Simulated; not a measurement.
CSi, ordered on the diamond lattice (R-3m) with 4 atoms a cell, relaxed with r2SCAN, was run in a PAW code under altered settings. All numbers are computed, without spin polarisation but where a row says otherwise.

```
CELL_PARAMETERS angstrom
1.54159 0.89004 5.32123
-1.54159 0.89004 5.32123
0.00000 -1.78007 5.32123
ATOMIC_POSITIONS crystal
C 0.44919 0.44919 0.44919
Si 0.92547 0.92547 0.92547
Si 0.07453 0.07453 0.07453
C 0.55081 0.55081 0.55081
```

The base run's other keys:
```yaml
kpoints:
  mp_grid: { grid: [4, 4, 4] }
hamiltonian:
  xc: hse06
scf:
  occupations: { method: fixed }
  n_extra_bands: 5
```

It takes 14 iterations with 845 plane waves at 420 eV and 13 k points, and leaves a mean stress of -1.43 GPa. The gap over this mesh is 1.264 eV. It ran on 4 threads of Arm Neoverse N1, with other jobs on the host.

Outcomes, with energy and stress as changes against the base:
```csv
setting,outcome,ΔF (meV/atom),Δ mean stress (GPa),gap on the mesh (eV),iterations,wall time
"PBE hybrid, exx coeff 0.05, omega 0.5 1/Å",converged,–,+3.6,0.525,11,8.7 s
"PBE hybrid, exx coeff 0.2, unscreened",converged,–,+0.7,1.675,14,8.6 s
"scf.exx.q_mesh: [5, 5, 5]",refused,–,–,–,–,0.38 s
basis.ecutwfc: 500,converged,-1.1,0.0,1.264,14,12 s
```
A dash marks a value that wasn't obtained or can't be compared. Stress is positive in compression. The base took 9.4 s.

- PBE hybrid, exx coeff 0.05, omega 0.5 1/Å. That is 5 % exact exchange, screened with ω = 0.5 1/Å, against HSE06's 25 % screened at 0.208 1/Å. The mean stress moves by +3.6 GPa and the gap on the mesh by -0.739 eV (to 0.525). Totals of different functionals aren't comparable.
- PBE hybrid, exx coeff 0.2, unscreened. That is 20 % exact exchange, at all ranges, against HSE06's 25 % screened at 0.208 1/Å. The mean stress moves by +0.7 GPa and the gap on the mesh by +0.412 eV (to 1.675). Totals of different functionals aren't comparable.
- scf.exx.q_mesh: [5, 5, 5]. The program doesn't start. Error: invalid value for `scf.exx.q_mesh`: must divide elementwise kpoints.mp_grid.grid
- basis.ecutwfc: 500. 1117 plane waves in place of 845. The free energy moves by -1.1 meV an atom, the mean stress by 0.0 GPa and the gap on the mesh by 0.000 eV (to 1.264). The base cutoff was converged to that degree.

The program warns that its thresholds are loose for a hybrid's stress.

The meshes of the hybrids are coarse, so their gaps aren't converged to the digits shown.
